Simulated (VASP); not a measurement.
# GaP: transport in the constant relaxation-time approximation

GaP, F-43m (no. 216), 2 atoms in the cell. LDA, Boltzmann transport, constant relaxation time; PAW potentials Ga_d, P (LDA set).

Dense mesh (KPOINTS_ELPH): 37 × 37 × 37.

## Input

INCAR:
```
PREC = Accurate
ENCUT = 460
EDIFF = 1E-8
LREAL = F
LASPH = T
LWAVE = F
LCHARG = F
ALGO = Normal
NELM = 100
ISMEAR = 0
SIGMA = 0.01
EFERMI = MIDGAP
GGA = CA
ELPH_MODE = TRANSPORT
ELPH_SCATTERING_APPROX = CRTA
TRANSPORT_RELAXATION_TIME = 1E-14
ELPH_ISMEAR = -24
ELPH_SELFEN_TEMPS = 300 500 700 900
ELPH_SELFEN_CARRIER_DEN = -1e19 -1e18 -1e16 1e16 1e18 1e19
TRANSPORT_NEDOS = 5001
ELPH_FERMI_NEDOS = 5001
KPAR = 4
ELPH_NBANDS = 25
```

KPOINTS:
```
Automatic mesh
0
Gamma
  12 12 12
  0 0 0
```

KPOINTS_ELPH:
```
Automatic mesh
0
Gamma
  37 37 37
  0 0 0
```

POSCAR:
```
GaP
1.0
    0.0000000000      2.7252500000      2.7252500000
    2.7252500000      0.0000000000      2.7252500000
    2.7252500000      2.7252500000      0.0000000000
Ga P
1 1
Direct
    0.0000000000      0.0000000000      0.0000000000
    0.7500000000      0.7500000000      0.7500000000
```

Commands:
```
cat potpaw_LDA.64/Ga_d/POTCAR potpaw_LDA.64/P/POTCAR > POTCAR
mpirun -np 4 vasp_std > vasp.out
```

## Result

- Electron mobility at 300 K (cm^2/(V s)): 69
- Hole mobility at 300 K (cm^2/(V s)): 50
- Electrons less holes for that mobility (10^18 cm^-3): 0.01
- Holes less electrons for that mobility (10^18 cm^-3): 0.01
- Seebeck coefficient under electron doping at 300 K (uV/K): -917
- Seebeck coefficient under hole doping at 300 K (uV/K): 922

Transport by carrier density, chemical potential or approximation:

| approximation | T (K) | electrons less holes (cm^-3) | conductivity (S/m) | mobility (cm^2/(V s)) | Seebeck (uV/K) |
|---|---|---|---|---|---|
| CRTA | 300 | -1.00e+19 | 7.93e+03 | 49.5 | 329.2 |
| CRTA | 300 | -1.00e+18 | 798 | 49.8 | 525.4 |
| CRTA | 300 | -1.00e+16 | 7.99 | 49.8 | 921.6 |
| CRTA | 300 | 1.00e+16 | 11 | 68.8 | -916.9 |
| CRTA | 300 | 1.00e+18 | 1.1e+03 | 68.6 | -521.0 |
| CRTA | 300 | 1.00e+19 | 1.08e+04 | 67.5 | -326.1 |

Limits: Conductivity, mobility and heat conductivity scale with the typed relaxation time, here the same at all temperatures, so the change of scattering with temperature is missing; mobilities and Seebeck coefficients hold at a net 1e+16 electrons or 1e+16 holes per cm3, the lowest densities typed.

VASP 6.6.1 took 110 s on 4 cores (Intel Xeon 6975P-C (Granite Rapids)), a shared host.
